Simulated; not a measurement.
Method: DFT PBE, scalar-relativistic, plane waves, PAW. Settings: cutoff 420 eV, Γ-centred meshes spaced at most about 0.3 Å⁻¹, and about 0.25 Å⁻¹ or finer for metals (2π included), Gaussian smearing. No spin polarisation.

These are static total energies at zero pressure.

Two forms of Ba₃Mg were relaxed alike.

A.

```xyz
4
Lattice="-3.7072 3.7072 3.7072 3.7072 -3.7072 3.7072 3.7072 3.7072 -3.7072" Properties=species:S:1:pos:R:3 pbc="T T T"
Ba    0.0000    0.0000    3.7072
Ba    0.0000    3.7072    0.0000
Ba    3.7072    0.0000    0.0000
Mg    0.0000    0.0000    0.0000
```

B.

```xyz
4
Lattice="5.8646 0.0000 0.0000 0.0000 5.8646 0.0000 0.0000 0.0000 5.8646" Properties=species:S:1:pos:R:3 pbc="T T T"
Ba    0.0000    2.9323    2.9323
Ba    2.9323    0.0000    2.9323
Ba    2.9323    2.9323    0.0000
Mg    0.0000    0.0000    0.0000
```

Task: Which is lower in energy, and by how much?

Result: B is lower, by 244 meV/atom. A has space group Im-3m (No. 229), 50.9 Å³/atom and no gap on its mesh; B has the Cu3Au (L1_2) type, space group Pm-3m (No. 221), 50.4 Å³/atom and no gap. Counting all near atoms (those within 1.25 times the shortest distance at each site), A has Ba 6, Mg 6 and B has Ba 12, Mg 12. Even the lower one lies +0.06 eV/atom against the reference forms of the elements (uncorrected), so neither is stable at this level. In A, Ba is surrounded by 2 Mg at 3.71 Å and 4 Ba at 3.71 Å; Mg has 6 Ba at 3.71 Å. In B, Ba has 4 Mg at 4.15 Å and 8 Ba at 4.15 Å; Mg has 12 Ba at 4.15 Å. Both come from invented guesses.

Cells relaxed within their symmetry can be saddle points.
